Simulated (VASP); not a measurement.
# Si3Ge (Cm) in VASP: relaxation of cell and atoms with PBE

Aim: the relaxation of cell and atoms of Si3Ge with PBE.

Program: VASP 6.6.1. These are calculated values, not measurements. Logs are shortened: lines on timing, memory, paths and dates and some standing lists are left out, and cuts for length are marked.

### 1 Starting point

The structure is monoclinic, space group Cm (No. 8). Conventional cell: a = 13.491 Å, b = 7.789 Å, c = 7.789 Å, α = 90.00°, β = 125.26°, γ = 90.00°. Si (site symmetry 1) is surrounded by 2 Si at 2.38 Å and 2 Ge at 2.38 Å. Around Si (site symmetry m) lie 3 Si at 2.38 Å and 1 Ge at 2.38 Å. Si (site symmetry m) has 4 Si at 2.38 Å as nearest neighbours. Around Si (site symmetry m) lie 3 Si at 2.38 Å and 1 Ge at 2.38 Å. Si (site symmetry 1) is surrounded by 4 Si at 2.38 Å. Si (site symmetry m) is surrounded by 1 Si at 2.38 Å and 3 Ge at 2.38 Å. Si (site symmetry 1) has 3 Si at 2.38 Å and 1 Ge at 2.38 Å as nearest neighbours. Si (site symmetry m) has 4 Si at 2.38 Å as nearest neighbours.

The cell comes from a database or a generator and needn't be the stable form of this composition.

### 2 Relaxation of cell and atoms, PBE

INCAR reads:

```
SYSTEM = Si3Ge
ALGO = Normal
EDIFF = 1E-7
EDIFFG = -0.005
ENCUT = 400
GGA = PE
IBRION = 2
ISIF = 3
ISMEAR = 0
LASPH = .TRUE.
LCHARG = .FALSE.
LREAL = .FALSE.
LWAVE = .FALSE.
NELM = 100
NSW = 40
PREC = Accurate
SIGMA = 0.01
```

KPOINTS reads:

```
k-points
0
G
  6 6 6
  0 0 0
```

POSCAR reads:

```
Si3Ge
1.0
    0.0000000000      5.5075000000      5.5075000000
    5.5075000000      0.0000000000      5.5075000000
    5.5075000000      5.5075000000      0.0000000000
Si Ge
12 4
Direct
    0.0000000000      0.0000000000      0.0000000000
    0.0000000000      0.0000000000      0.5000000000
    0.0000000000      0.5000000000      0.0000000000
    0.0000000000      0.5000000000      0.5000000000
    0.1250000000      0.1250000000      0.6250000000
    0.1250000000      0.6250000000      0.1250000000
    0.1250000000      0.6250000000      0.6250000000
    0.5000000000      0.0000000000      0.0000000000
    0.5000000000      0.5000000000      0.0000000000
    0.5000000000      0.5000000000      0.5000000000
    0.6250000000      0.6250000000      0.1250000000
    0.6250000000      0.6250000000      0.6250000000
    0.1250000000      0.1250000000      0.1250000000
    0.5000000000      0.0000000000      0.5000000000
    0.6250000000      0.1250000000      0.1250000000
    0.6250000000      0.1250000000      0.6250000000
```

Potentials or basis: VASP PAW PBE potentials, release 64 (Si, Ge_d).

Launch:

```bash
> cat potpaw_PBE.64/Si/POTCAR potpaw_PBE.64/Ge_d/POTCAR > POTCAR
> mpirun -np 1 vasp_std > vasp.out
```

OUTCAR:

```text
SYSTEM = Si3Ge
   EDIFF = 1E-7
   EDIFFG = -0.005
   ENCUT = 400
   GGA = PE
   IBRION = 2
   ISIF = 3
   ISMEAR = 0
   LASPH = .TRUE.
   LREAL = .FALSE.
   NELM = 100
   NSW = 40
   PREC = Accurate

 ion  position               nearest neighbor table
   1  0.000  0.000  0.000-   5 2.38   6 2.38  13 2.38  15 2.38
   2  0.000  0.000  0.500-   5 2.38   7 2.38  13 2.38  16 2.38
   3  0.000  0.500  0.000-   6 2.38   7 2.38  11 2.38  13 2.38
   4  0.000  0.500  0.500-   5 2.38   6 2.38   7 2.38  12 2.38
   5  0.125  0.125  0.625-   1 2.38   2 2.38   4 2.38  14 2.38
   6  0.125  0.625  0.125-   1 2.38   3 2.38   4 2.38   9 2.38
[... 8 lines left out ...]
  15  0.625  0.125  0.125-   1 2.38   8 2.38   9 2.38  14 2.38
  16  0.625  0.125  0.625-   2 2.38   8 2.38  10 2.38  14 2.38

  LATTYP: Found a face centered cubic cell.
 ALAT       =    11.0150000000

  Lattice vectors:

 A1 = (   0.0000000000,   5.5075000000,   5.5075000000)
 A2 = (   5.5075000000,   0.0000000000,   5.5075000000)
 A3 = (   5.5075000000,   5.5075000000,   0.0000000000)

Analysis of symmetry for initial positions (statically):
=====================================================================
 Subroutine PRICEL returns:
 Original cell was already a primitive cell.

 Routine SETGRP: Setting up the symmetry group for a
 face centered cubic supercell.

 Subroutine GETGRP returns: Found  2 space group operations
 (whereof  1 operations were pure point group operations)
 out of a pool of 48 trial point group operations.

The static configuration has the point symmetry C_1 .
 The point group associated with its full space group is C_1h.

Analysis of symmetry for dynamics (positions and initial velocities):
=====================================================================
 Subroutine PRICEL returns:
 Original cell was already a primitive cell.

 Routine SETGRP: Setting up the symmetry group for a
 face centered cubic supercell.

 Subroutine GETGRP returns: Found  2 space group operations
 (whereof  1 operations were pure point group operations)
 out of a pool of 48 trial point group operations.

The dynamic configuration has the point symmetry C_1 .
 The point group associated with its full space group is C_1h.

 Subroutine INISYM returns: Found  2 space group operations
 (whereof  1 operations are pure point group operations),
 and found     1 'primitive' translations

----------------------------------------------------------------------------------------

                                     Primitive cell

  volume of cell :     334.1131

  direct lattice vectors                    reciprocal lattice vectors
     0.000000000  5.507500000  5.507500000    -0.090785293  0.090785293  0.090785293
     5.507500000  0.000000000  5.507500000     0.090785293 -0.090785293  0.090785293
     5.507500000  5.507500000  0.000000000     0.090785293  0.090785293 -0.090785293

  length of vectors
     7.788781195  7.788781195  7.788781195     0.157244740  0.157244740  0.157244740

  position of ions in fractional coordinates (direct lattice)
     0.000000000  0.000000000  0.000000000
     0.000000000  0.000000000  0.500000000
     0.000000000  0.500000000  0.000000000
     0.000000000  0.500000000  0.500000000
     0.125000000  0.125000000  0.625000000
     0.125000000  0.625000000  0.125000000
[... 8 lines left out ...]
     0.625000000  0.125000000  0.125000000
     0.625000000  0.125000000  0.625000000

  ion indices of the primitive-cell ions
   primitive index   ion index
                 1           1
                 2           2
                 3           3
                 4           4
                 5           5
                 6           6
[... 8 lines left out ...]
                15          15
                16          16

----------------------------------------------------------------------------------------

 KPOINTS: k-points

Automatic generation of k-mesh.
 Grid dimensions read from file:
 generate k-points for:    6    6    6

 Generating k-lattice:

  Cartesian coordinates                     Fractional coordinates (reciprocal lattice)
    -0.015130882  0.015130882  0.015130882     0.166666667  0.000000000  0.000000000
     0.015130882 -0.015130882  0.015130882     0.000000000  0.166666667  0.000000000
     0.015130882  0.015130882 -0.015130882     0.000000000  0.000000000  0.166666667

  Length of vectors
     0.026207457  0.026207457  0.026207457

  Shift w.r.t. Gamma in fractional coordinates (k-lattice)
     0.000000000  0.000000000  0.000000000

 Subroutine IBZKPT returns following result:
 ===========================================

 Found     68 irreducible k-points:

 Following reciprocal coordinates:
            Coordinates               Weight
  0.000000  0.000000  0.000000      1.000000
  0.166667  0.000000  0.000000      2.000000
  0.000000  0.166667  0.000000      2.000000
  0.000000  0.000000  0.166667      4.000000
  0.333333  0.000000  0.000000      2.000000
  0.000000  0.333333  0.000000      2.000000
[... 16 lines left out ...]
  0.166667  0.166667 -0.333333      4.000000
  0.500000  0.333333  0.500000      4.000000
 [... further k-points ...]
   k-points           NKPTS =     68   k-points in BZ     NKDIM =     68   number of bands    NBANDS=     62
   number of dos      NEDOS =    301   number of ions     NIONS =     16
   total plane-waves  NPLWV = 157464
   dimension x,y,z NGX =    54 NGY =   54 NGZ =   54
   dimension x,y,z NGXF=   108 NGYF=  108 NGZF=  108
   ions per type =              12   4
   NGX,Y,Z   is equivalent  to a cutoff of  11.53, 11.53, 11.53 a.u.
   NGXF,Y,Z  is equivalent  to a cutoff of  23.05, 23.05, 23.05 a.u.
 SYSTEM =  Si3Ge
   PREC   = accura    normal or accurate (medium, high low for compatibility)
   ISTART =      0    job   : 0-new  1-cont  2-samecut
   ICHARG =      2    charge: 1-file 2-atom 10-const
   ISPIN  =      1    spin polarized calculation?
   LNONCOLLINEAR =      F non collinear calculations
   LSORBIT =      F    spin-orbit coupling
   LASPH  =      T    aspherical Exc in radial PAW
   ENCUT  =  400.0 eV  29.40 Ry    5.42 a.u.  12.70 12.70 12.70*2*pi/ulx,y,z
   NELM   =    100;   NELMIN=  2; NELMDL= -5     # of ELM steps
   EDIFF  = 0.1E-06   stopping-criterion for ELM
   LREAL  =      F    real-space projection
   EDIFFG = -.5E-02   stopping-criterion for IOM
   NSW    =     40    number of steps for IOM
   IBRION =      2    ionic relax: 0-MD 1-quasi-New 2-CG
   NFREE  =      1    steps in history (QN), initial steepest desc. (CG)
   ISIF   =      3    stress and relaxation
   ISYM   =      2    0-nonsym 1-usesym 2-fastsym
   POTIM  = 0.5000    time-step for ionic-motion
   TEBEG  =    0.0;   TEEND  =   0.0 temperature during run
   PSTRESS=    0.0 pullay stress
   NELECT =     104.0000    total number of electrons
   NUPDOWN=      -1.0000    fix difference up-down
   EMIN   =  10.00;   EMAX   =-10.00  energy-range for DOS
   EFERMI =   0.00;   METHOD = LEGACY
   ISMEAR =     0;   SIGMA  =   0.01  broadening in eV -4-tet -1-fermi 0-gaus
   EFERMI_NEDOS =   21; number of points for ismear=-14 and -15
   IALGO  =     38    algorithm
   IMIX   =      4    mixing-type and parameters
     AMIX     =   0.40;   BMIX     =  1.00
     AMIX_MAG =   1.60;   BMIX_MAG =  1.00
  volume/ion in A,a.u.               =      20.88       140.92
  Fermi-wavevector in a.u.,A,eV,Ry     =   1.109485  2.096623 16.748187  1.230957
  Thomas-Fermi vector in A             =   2.246025
   LORBIT       =      0    0 simple, 1 ext, 2 COOP (PROOUT), +10 PAW based schemes
   GGA     = PE    functional components
   LHFCALC =     F    Hartree Fock is set to
   AEXX    =    0.0000 exact exchange contribution
   IVDW    =     0    specifies the selected vdW correction
   LEPSILON=     F    determine dielectric tensor
   LRPA    =     F    only Hartree local field effects (RPA)
 conjugate gradient relaxation of ions
 non-spin polarized calculation
 Gauss-broadening in eV      SIGMA  =   0.01
  energy-cutoff  :      400.00
  volume of cell :      334.11
 maximum number of plane-waves:      6106
 NGX is ok and might be reduce to    54
   NGX = 25   NGY = 25   NGZ = 25

--------------------------------------- Ionic step        1  -------------------------------------------

 number of electron     104.0000040 magnetization

 Free energy of the ion-electron system (eV)
  ---------------------------------------------------
  ext. energy  EPLUGINS =         0.00000000
  ---------------------------------------------------
  free energy    TOTEN  =       -82.84336694 eV

  energy without entropy =      -82.84336694  energy(sigma->0) =      -82.84336694

------------------------ aborting loop because EDIFF is reached ----------------------------------------

  FORCE on cell =-STRESS in cart. coord.  units (eV):
  Direction    XX          YY          ZZ          XY          YZ          ZX
  --------------------------------------------------------------------------------------
  -------------------------------------------------------------------------------------
  Total        2.1965372      2.1965372      2.1971928      0.0881340      0.0057995     -0.0057996
  in kB       10.5330862     10.5330862     10.5362300      0.4226300      0.0278106     -0.0278109
  external PRESSURE =      10.5341341 kB  Pullay stress =       0.0000000 kB
[... 385 lines left out ...]
  energy  without entropy=      -82.9406569597  energy(sigma->0) =      -82.94065696

--------------------------------------- Ionic step        9  -------------------------------------------

 number of electron     104.0000040 magnetization

 Free energy of the ion-electron system (eV)
  ---------------------------------------------------
  ext. energy  EPLUGINS =         0.00000000
  ---------------------------------------------------
  free energy    TOTEN  =       -82.94066888 eV

  energy without entropy =      -82.94066888  energy(sigma->0) =      -82.94066888

 E-fermi :   5.5315     XC(G=0):  -9.4639

 val. band max:        5.4155646071   @ k =   0.0000   0.0000   0.0000
 cond. band min:       5.9329756335   @ k =   0.0000   0.0000   0.0000
 fundamental gap:      0.5174110265
 Fermi energy:         5.5315030988

 k-point     1 :       0.0000    0.0000    0.0000
  band No.  band energies     occupation
      1     -18.9388      2.00000
      2     -18.9010      2.00000
      3     -18.8363      2.00000
      4     -18.8352      2.00000
      5     -18.8294      2.00000
      6     -18.8177      2.00000
[... 1549 lines left out ...]
     61       8.4296      0.00000
     62       8.6171      0.00000

 [... further k-points ...]

------------------------ aborting loop because EDIFF is reached ----------------------------------------

  FORCE on cell =-STRESS in cart. coord.  units (eV):
  Direction    XX          YY          ZZ          XY          YZ          ZX
  --------------------------------------------------------------------------------------
  -------------------------------------------------------------------------------------
  Total        0.0073017      0.0073017      0.0071448      0.0291847     -0.0065273      0.0065272
  in kB        0.0345974      0.0345974      0.0338541      0.1382859     -0.0309282      0.0309280
  external PRESSURE =       0.0343497 kB  Pullay stress =       0.0000000 kB
[... 31 lines left out ...]
  FREE ENERGIE OF THE ION-ELECTRON SYSTEM (eV)
  ---------------------------------------------------
  free  energy   TOTEN  =       -82.9406688816 eV

  energy  without entropy=      -82.9406688816  energy(sigma->0) =      -82.94066888

 reached required accuracy - stopping structural energy minimisation
```

It took 71 min on 1 thread of Intel Xeon 6975P-C (Granite Rapids), shared host; peak memory 0.88 GiB.

What came out:

| Quantity | Value |
| --- | --- |
| Free energy | -82.9407 eV |
| Relaxed volume | 21.13 Å³/atom |
| Relaxed cell | a = 7.820 Å, b = 7.820 Å, c = 7.818 Å, α = 60.00°, β = 60.01°, γ = 60.01° |
| Space group after relaxing (to 0.05 Å) | Cm (No. 8) |
| Energy gained by relaxing | 6.1 meV/atom |
| Ionic steps | 9 |
| Pressure after relaxing | 0.0 GPa |
| Largest force after relaxing | 0.005 eV/Å |
| Band gap on the k mesh | 0.52 eV, direct |

Forces on the atoms (eV/Å):
```
Si   0.001 -0.002 -0.002
Si   0.002 -0.001 -0.002
Si   0.000  0.000 -0.003
Si   0.000  0.000 -0.003
Si  -0.001  0.001  0.001
Si   0.000  0.001  0.003
Si  -0.001  0.000  0.003
Si   0.000  0.000 -0.001
Si   0.000  0.000 -0.002
Si   0.000  0.000 -0.002
Si   0.001 -0.001  0.003
Si   0.000  0.000  0.002
Ge  -0.002  0.002  0.002
Ge   0.001 -0.001 -0.005
Ge  -0.002  0.000  0.002
Ge   0.000  0.002  0.002
```

The path:
| step | energy change (eV) | largest force (eV/Å) | pressure (GPa) | volume (Å³) |
| --- | --- | --- | --- | --- |
| 1 | 0.0000 | 0.5966 | 1.05 | 334.11 |
| 2 | -0.0867 | 0.1367 | -0.62 | 340.80 |
| 3 | -0.0867 | 0.1287 | -0.65 | 340.94 |
| 4 | -0.0968 | 0.0333 | 0.14 | 337.61 |
| 5 | -0.0971 | 0.0257 | 0.03 | 338.09 |
| 6 | -0.0971 | 0.0256 | 0.01 | 338.15 |
| 7 | -0.0973 | 0.0087 | -0.01 | 338.20 |
| 8 | -0.0973 | 0.0073 | -0.01 | 338.21 |
| 9 | -0.0973 | 0.0049 | 0.00 | 338.13 |

Final structure:
```yaml
crystal:
  lattice:
    - [-0.00130, 5.52975, 5.52983]
    - [5.52920, -0.00076, 5.52928]
    - [5.52845, 5.52845, 0.00000]
  atoms:
    - { symbol: Si, position: [0.00316, 0.99676, 0.99698] }
    - { symbol: Si, position: [0.00316, 0.99676, 0.50310] }
    - { symbol: Si, position: [0.99860, 0.50471, 0.99834] }
    - { symbol: Si, position: [0.99988, 0.50016, 0.49998] }
    - { symbol: Si, position: [0.12031, 0.12650, 0.62660] }
    - { symbol: Si, position: [0.12496, 0.62499, 0.12483] }
    - { symbol: Si, position: [0.12496, 0.62499, 0.62522] }
    - { symbol: Si, position: [0.50147, 0.99537, 0.00158] }
    - { symbol: Si, position: [0.49835, 0.50473, 0.99830] }
    - { symbol: Si, position: [0.49835, 0.50473, 0.49861] }
    - { symbol: Si, position: [0.62520, 0.62497, 0.12492] }
    - { symbol: Si, position: [0.62654, 0.62029, 0.62659] }
    - { symbol: Ge, position: [0.12495, 0.12514, 0.12495] }
    - { symbol: Ge, position: [0.49677, 0.99656, 0.50334] }
    - { symbol: Ge, position: [0.62668, 0.12666, 0.12007] }
    - { symbol: Ge, position: [0.62668, 0.12666, 0.62659] }
```

Levels at points of the mesh, in eV from the valence-band top:
| k point | band 48 | band 49 | band 50 | band 51 | band 52 | band 53 | band 54 | band 55 | band 56 | band 57 |
| --- | --- | --- | --- | --- | --- | --- | --- | --- | --- | --- |
| (0.00, 0.00, 0.00) | -1.16 | -1.16 | -0.04 | -0.01 | 0.00 | 0.52 | 0.57 | 0.59 | 0.76 | 0.81 |
| (0.50, 0.00, 0.00) | -2.15 | -0.90 | -0.90 | -0.72 | -0.68 | 1.25 | 1.44 | 1.44 | 1.50 | 1.50 |
| (0.00, 0.50, 0.00) | -2.06 | -0.99 | -0.99 | -0.64 | -0.62 | 1.28 | 1.29 | 1.30 | 1.48 | 1.55 |
| (0.00, 0.00, 0.50) | -2.19 | -0.82 | -0.81 | -0.80 | -0.78 | 1.32 | 1.34 | 1.46 | 1.49 | 1.56 |
| (0.50, 0.50, 0.00) | -1.91 | -1.47 | -1.38 | -1.38 | -1.22 | 1.01 | 1.11 | 2.17 | 2.28 | 2.29 |
| (0.00, 0.50, 0.50) | -1.86 | -1.46 | -1.36 | -1.34 | -1.28 | 1.00 | 1.11 | 2.16 | 2.28 | 2.30 |
